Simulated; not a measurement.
**Sr3Ti2O7 under strain — Sr-87 nuclear quadrupole resonance**

Cell: an entry of the Crystallography Open Database (COD), relaxed with PBE at fixed cell and then changed (z stretched by 2 %, ions relaxed).

```xyz
12
Lattice="-1.9495 1.9495 10.4040 1.9495 -1.9495 10.4040 1.9495 1.9495 -10.4040" Properties=species:S:1:pos:R:3 pbc="T T T"
Sr    0.0000    0.0000   10.4040
Sr    0.0000    0.0000    6.5606
Sr    0.0000    0.0000   14.2474
Ti    0.0000    0.0000    2.0286
Ti    0.0000    0.0000   18.7794
O     0.0000    0.0000    0.0000
O     0.0000    0.0000    4.0180
O     0.0000    0.0000   16.7900
O     0.0000    1.9495    2.0024
O     1.9495    0.0000    2.0024
O     1.9495    0.0000    8.4016
O     0.0000    1.9495    8.4016
```

Atoms are numbered from 1 in the order listed; like atoms form one site, named after its first atom.

Computed with an electronic-structure code: DFT, PBE, plane waves and PAW, scalar-relativistic, 420 eV cutoff, Γ-centred 11×11×11 k-points, Fermi–Dirac smearing 0.02 eV.

Sr-87: I = 9/2, Q = 305.0 mb (year-2017 value). Static lattice, zero field.

(1) Predict the zero-field Sr-87 lines of each site.

Results:

(1) For I = 9/2 and η = 0 the lines are |C_Q|/24 times 1, 2, 3 and 4; η shifts the lowest up most.

```csv
site,atoms,V_zz (10²¹ V/m²),C_Q (MHz),η,line frequencies (MHz)
Sr1,1,1.54,11.3,0.00,"0.472, 0.945, 1.42, 1.89"
Sr2,"2, 3",-3.13,-23.1,0.00,"0.963, 1.93, 2.89, 3.85"
```

An axis of threefold or higher order runs through Sr1 and Sr2, so V_zz lies along it and η is zero.

Without spin–orbit coupling (the program notes it for Sr) the gradients can shift by some per cent, and by up to a factor of two, as the program warns.

Timing: the run behind this (12 atoms in its input) took 89 s of wall time on 4 threads of Arm Neoverse V1, with a peak memory of 1.3 GiB. Launch command: `dft run input.yaml --threads 4 --pin off --max-ram 8192MiB --backend cpu --events-out ev --progress --plain --runs-dir out`. The host was shared, and the program was a development build.
